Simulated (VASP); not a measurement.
# PtS₂: layer in an electric field

PtS₂, sheet, 6 atoms in the cell. RPBE; PAW potentials S, Pt (PBE set).

Vacuum (Å): 10; k-point spacing in the plane (1/Å): 0.25; In-plane mesh in multiples of three: yes; Starting cell: layer relaxed first with the same functional; Layers: 2; Field step (eV/Å): 0.1.

## Input

INCAR.step1:
```
SYSTEM = PtS2
ALGO = Normal
AMIN = 0.01
DIPOL = 0.5 0.5 0.5
EDIFF = 1E-7
EFIELD = -0.4
ENCUT = 340
GGA = RP
IDIPOL = 3
ISMEAR = 0
KPAR = 4
LASPH = .True.
LCHARG = .False.
LDIPOL = .True.
LREAL = .False.
LWAVE = .False.
NELM = 150
PREC = Accurate
SIGMA = 0.02
```

INCAR.step2, as INCAR.step1 but for:
```
- EFIELD = -0.4
+ EFIELD = -0.2
```

INCAR.step3 changes the same tag again: EFIELD = -0.1.

INCAR.step4, as INCAR.step3 but for:
```
- EFIELD = -0.1
```

INCAR.step5 to INCAR.step7 change the same tag again: EFIELD = 0.1, 0.2, 0.4.

KPOINTS:
```
Automatic mesh
0
Gamma
  9 9 1
  0 0 0
```

POSCAR:
```
PtS2
1.0
    3.5950291292      0.0000000000      0.0000000000
    1.7975145646      3.1133865533      0.0000000000
    0.0000000000      0.0000000000     17.5959634062
S Pt
4 2
Direct
    0.0000000000      0.0000000000      0.2841560808
    0.6666666666      0.6666666666      0.4239444539
    0.3333333333      0.6666666667      0.5760555461
    0.9999999999      1.3333333333      0.7158439192
    0.3333333333      0.3333333333      0.3540502674
    0.6666666666      1.0000000000      0.6459497326
```

Commands (each step's output is kept before the next begins):
```
cat potpaw_PBE.64/S/POTCAR potpaw_PBE.64/Pt/POTCAR > POTCAR
cp INCAR.step1 INCAR
mpirun -np 4 vasp_std > vasp.out
rm WAVECAR CHG
cp INCAR.step2 INCAR
mpirun -np 4 vasp_std > vasp.out
rm WAVECAR CHG
cp INCAR.step3 INCAR
mpirun -np 4 vasp_std > vasp.out
rm WAVECAR CHG
cp INCAR.step4 INCAR
mpirun -np 4 vasp_std > vasp.out
rm WAVECAR CHG
cp INCAR.step5 INCAR
mpirun -np 4 vasp_std > vasp.out
rm WAVECAR CHG
cp INCAR.step6 INCAR
mpirun -np 4 vasp_std > vasp.out
rm WAVECAR CHG
cp INCAR.step7 INCAR
mpirun -np 4 vasp_std > vasp.out
```

## Result

- Polarisability along the normal (Å³ per cell): 8.22
- 4 pi alpha over area (Å): 9.23

Field series:

| EFIELD (eV/Å) | dipole along z (e Å, as printed) | gap on the mesh (eV) |
|---|---|---|
| -0.400 | -0.2258 | 0.789 |
| -0.200 | -0.1129 | 0.801 |
| -0.100 | -0.0578 | 0.804 |
| 0.000 | 0.0000 | 0.805 |
| 0.100 | 0.0564 | 0.804 |
| 0.200 | 0.1129 | 0.801 |
| 0.400 | 0.2258 | 0.789 |

Limits: In strong fields electrons can gather in the vacuum; the last points may hold such a state; the ions are held, so this is the electronic part of the response; the two layers are stacked at a typed spacing and shift, which needn't be a natural stacking, and only the single layer was relaxed.

VASP 6.6.1 took 610 s on 4 cores (Intel Xeon Platinum 8124M @ 3.00GHz (Skylake/Cascade Lake)), a shared host.
